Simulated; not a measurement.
Theory: DFT PBE, scalar-relativistic, plane waves, PAW. All cells share a 420 eV cutoff and Γ-centred k meshes spaced about 0.3 Å⁻¹ or finer (0.25 for metals, 2π included). No spin polarisation.

Relaxed structures of Sc2BSb3, with energies over the first row. Coordination counts Sb atoms around B and Sc (those within 1.25 times the shortest such distance or 1.15 times the sum of covalent radii, 1.27 where that leaves under three; a plus sign parts nearer from farther groups; a slash parts the counts of unlike sites).

| # | form | sites | V (Å³/atom) | coordination | ΔE (meV/atom) |
| --- | --- | --- | --- | --- | --- |
| 1 | Pmm2 | Sc 1c, 1a; B 1d; Sb 1b, 1b, 1d | 22.9 | Sc 6/8, B 3 | 0 |
| 2 | Cmc2_1 | Sc 8b; B 4a; Sb 8b, 4a | 23.1 | Sc 6, B 4 | 7 |
| 3 | R3m | Sc 3a, 3a; B 3a; Sb 3a, 3a, 3a | 23.3 | Sc 3+3/6, B 4 | 26 |
| 4 | Cm | Sc 2a, 2a; B 2a; Sb 2a, 2a, 2a | 22.1 | Sc 6+2/9, B 4 | 27 |
| 5 | P-4m2 | Sc 2g; B 1a; Sb 1b, 2g | 20.8 | Sc 7, B 4 | 62 |

A further structure, relaxed alike:

```cif
data_structure
_symmetry_space_group_name_H-M 'P 1'
_symmetry_Int_Tables_number 1
_cell_length_a 3.9172
_cell_length_b 3.9172
_cell_length_c 10.4043
_cell_angle_alpha 90.000
_cell_angle_beta 90.000
_cell_angle_gamma 120.000
_cell_volume 138.26
loop_
_atom_site_label
_atom_site_type_symbol
_atom_site_fract_x
_atom_site_fract_y
_atom_site_fract_z
_atom_site_occupancy
Sc1 Sc 0.33333 0.66667 0.83294 1
Sc2 Sc 0.66667 0.33333 0.17425 1
B1 B 0.33333 0.66667 0.57107 1
Sb1 Sb 0.33333 0.66667 0.35449 1
Sb2 Sb 0.66667 0.33333 0.64293 1
Sb3 Sb 0.00000 0.00000 0.00432 1
```

Question: Place it among the others.

Answer: It is the lowest, 55 meV/atom below row 1, with space group P3m1 (No. 156) and 23.0 Å³/atom. The shortest distance is 2.25 Å (B–Sb) in this cell and 2.33 Å (B–Sb) in row 1. Sc on its first site is surrounded by 1 B at 2.72 Å and 6 Sb at 2.88–3.00 Å; around Sc on its second site lie 6 Sb at 2.87–2.94 Å; B is surrounded by 4 Sb at 2.25–2.38 Å and 1 Sc at 2.72 Å; Sb on its first site is surrounded by 1 B at 2.25 Å and 3 Sc at 2.94 Å; 2 more sites not described.

For metals, differences of a few meV/atom aren't resolved. These runs have no spin–orbit coupling, which can matter for Sb. Trial moments fell under 0.15 μB along the way in P3m1, Pmm2, Cmc2_1, R3m, Cm and P-4m2; another start might hold them. With atoms moved at random, row 1 (by 7 meV/atom) fell into a lower structure and row 2 and the further cell came back. Row 3, row 4 and row 5 had no clear such test and can be saddle points. Some candidate types were left out of the draw beforehand, so a known form may be missing.

Wall time of the runs, where recorded: PBE single point (6 runs, 6 to 12 atoms), 9 to 90 s each on one thread; PBE cell relaxation (6 runs, 6 to 12 atoms), 45 s to 15 min each on one thread; PBE phonon run, 7.7 min on 3 threads. They ran on AMD EPYC 9R45 (Zen 5). Launch command of the longest: `dft run input.yaml --threads 1 --pin off --max-ram 2560MiB --backend cpu --events-out ev --progress --plain --runs-dir out`. Each time covers all that its run computed. The hosts were shared, so the times are rough. The program was a development build.
